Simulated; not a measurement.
A relaxed cell of TiV2O6 is given with its symmetry left out. The cell was found from a structure generator's guess, not taken from experiment.

Method: DFT PBE, scalar-relativistic, plane waves, PAW. Cutoff 420 eV, Γ-centred mesh, Gaussian smearing, collinear spin.

```
Ti V O
1.0
     2.79874   -4.94183    0.00000
     2.79874    4.94183    0.00000
     0.00000    0.00000    6.24328
Ti V O
1 2 6
Direct
  0.00000 0.00000 0.50000
  0.00000 0.50000 0.83339
  0.50000 0.00000 0.16661
  0.71760 0.28240 0.00000
  0.07787 0.29369 0.67036
  0.70631 0.92213 0.32964
  0.29369 0.07787 0.32964
  0.92213 0.70631 0.67036
  0.28240 0.71760 0.00000
```

Formation energies are uncorrected and refer to the elements' standard structures at the same level (O₂ as a molecule).

Task: Find its symmetry and describe it.

Result: C222 (No. 21). Conventional cell: a = 5.597 Å, b = 9.884 Å, c = 6.243 Å. Ti is surrounded by 4 O at 1.83 Å; V has 4 O at 1.77 Å; O on a site of symmetry 2 has 2 V at 1.77 Å; O on a site of symmetry 1 is surrounded by 1 V at 1.77 Å and 1 Ti at 1.83 Å.

Task: How far does it lie from the elements in energy?

Result: −2.56 eV/atom. It lies below the elements, which doesn't yet make it stable against other compounds or structures.

Task: Is it a metal?

Result: Yes, bands cross the Fermi level on the 8×8×6 mesh.

Task: Which magnetic moments does it keep?

Result: 0.22 μB per atom net, the space between the atoms included; by site: Ti 0.2; V 0.7 (×2) μB.

The last run used collinear spin, an 8×8×6 mesh (in the run's order of axes) for its 9-atom cell and Gaussian smearing of 0.10 eV. In such compounds of Ti and V a zero gap at this level may well be an artefact, since no Hubbard U is applied. The magnetic state reached may not be the lowest. Symmetry constrained the relaxation, so the result can be a saddle point.

Wall time of the runs with 9 atoms in the input, where recorded: PBE single point, 33 s; PBE cell relaxation (2 runs), 3.6 to 11 min each. They ran on 4 threads of Intel Xeon at 2.7 GHz. Launch command: `dft run input.yaml --threads 4 --pin off --max-ram 8192MiB --backend cpu --events-out ev --progress --plain --runs-dir out`. Each time covers all that its run computed. The hosts were shared, and the program was a development build.
